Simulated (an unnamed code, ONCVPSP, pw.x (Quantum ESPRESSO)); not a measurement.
## From atom to crystal: ONCV potential for hydrogen (H)

ONCVPSP 4.0.1 input, shortened (lines: element, Z, core and valence counts, functional; n l f; lmax; l rc ep ncon nbas qcut; lloc lpopt rc5 dvloc0; l nproj debl; icmod fcfact rcfact), PBE, scalar-relativistic:

```
  H 1.00    0    1        4      upf
    1    0    1.00
    1
    0    1.25    0.00    4    8    6.00
    1    1.20    0.20    4    7    7.10
    4    5    1.15    0.00
    0    1    2.80
    1    2    3.70
    0    0.00    0.00
```

Atomic tests: cutoffs needed: 13 Ha and 19 Ha (the cutoffs (Ha) at which the residual kinetic energy of the hardest occupied pseudo-wave falls to 1 and 0.1 mHa per electron); ghost test: no bound ghost flagged; no localised positive-energy state flagged.

Crystal test: fcc H in pw.x 7.5, no spin, 18³ k-points, Fermi–Dirac smearing 0.01 Ry, cutoffs 45/180 Ry. The reference is all-electron LAPW (unnamed code) with the same functional, mesh and smearing; V0 and B0 come from Birch–Murnaghan fits to the pressures at five volumes. Errors are pseudo minus all-electron; Δ is the rms difference of the E(V) curves that follow from these fits, minima aligned, over ±6 % about the mean V0. Mesh and smearing are coarse, so the numbers serve the comparison and aren't converged zero-temperature values; the lattice is a test structure that the element need not adopt.

All-electron: a0 = 2.282 Å (V0 = 2.97 Å³/atom), B0 = 107.9 GPa.

Question: How far does the potential miss the all-electron equation of state?

Answer: mean pressure error (GPa): +0.18; a0 (Å): 2.283; a0 error (%): +0.06; B0 error (%): -0.4; Δ (meV/atom): 0.1.

| V (Å³/atom) | P all-electron (GPa) | P pseudo (GPa) |
| --- | --- | --- |
| 2.826 | 5.78 | 5.97 |
| 2.901 | 2.63 | 2.82 |
| 2.975 | -0.20 | -0.02 |
| 3.049 | -2.74 | -2.56 |
| 3.124 | -5.03 | -4.85 |

Question: At the middle volume, how do free energy and pressure move when the wave cutoff is lowered (ecutrho kept at four times it)?

Answer:

| cutoff (Ry) | shift of F (meV/atom) | shift of P (GPa) |
| --- | --- | --- |
| 20 | +95.7 | -10.81 |
| 27 | +19.7 | -3.81 |
| 36 | +1.1 | -0.55 |

Input at the middle volume:

```
&control
  calculation='scf', prefix='x', pseudo_dir='./', outdir='./tmp', tstress=.true., disk_io='none'
/
&system
  ibrav=0, nat=1, ntyp=1, ecutwfc=45, ecutrho=180, nbnd=7,
  occupations='smearing', smearing='fd', degauss=0.01
/
&electrons
  conv_thr=1e-09, mixing_beta=0.4, electron_maxstep=70
/
ATOMIC_SPECIES
H 1.0 H.UPF
CELL_PARAMETERS angstrom
  0.00000000 1.14152561 1.14152561
  1.14152561 0.00000000 1.14152561
  1.14152561 1.14152561 0.00000000
ATOMIC_POSITIONS crystal
H 0.0000 0.0000 0.0000
K_POINTS automatic
18 18 18 0 0 0
```

```bash
pw.x < H.scf.in > H.scf.out
```

Lines of the output:

```
Message from routine setup:
     using ibrav=0 with symmetry is DISCOURAGED, use correct ibrav instead
     lattice parameter (alat)  =       3.0507  a.u.
     unit-cell volume          =      20.0763 (a.u.)^3
     number of electrons       =         1.00
     number of Kohn-Sham states=            7
     kinetic-energy cutoff     =      45.0000  Ry
     charge density cutoff     =     180.0000  Ry
     scf convergence threshold =      1.0E-09
     Exchange-correlation= PBE
     number of k points=   195  Fermi-Dirac smearing, width (Ry)=  0.0100
     iteration #  1     ecut=    45.00 Ry     beta= 0.40
     total energy              =      -1.07414013 Ry
     estimated scf accuracy    <       0.00000442 Ry
     iteration #  2     ecut=    45.00 Ry     beta= 0.40
     total energy              =      -1.07414340 Ry
     estimated scf accuracy    <       0.00000168 Ry
     iteration #  3     ecut=    45.00 Ry     beta= 0.40
     the Fermi energy is     3.8038 ev
!    total energy              =      -1.07414352 Ry
     estimated scf accuracy    <          1.2E-10 Ry
     smearing contrib. (-TS)   =      -0.00045496 Ry
     The total energy is F=E-TS. E is the sum of the following terms:
     one-electron contribution =       0.63636038 Ry
     hartree contribution      =       0.01747808 Ry
     xc contribution           =      -0.66482438 Ry
     ewald contribution        =      -1.06270264 Ry
     convergence has been achieved in   3 iterations
          total   stress  (Ry/bohr**3)                   (kbar)     P=       -0.16
     Message from routine punch:
     Nothing written, as per user request (disk_io='none')
```

The run at the middle volume (195 k-points, 3 iterations) took about 1.9 s on one core of a shared host (Intel(R) Xeon(R) Processor @ 2.60GHz, 24 threads, 32 GiB, load 19).
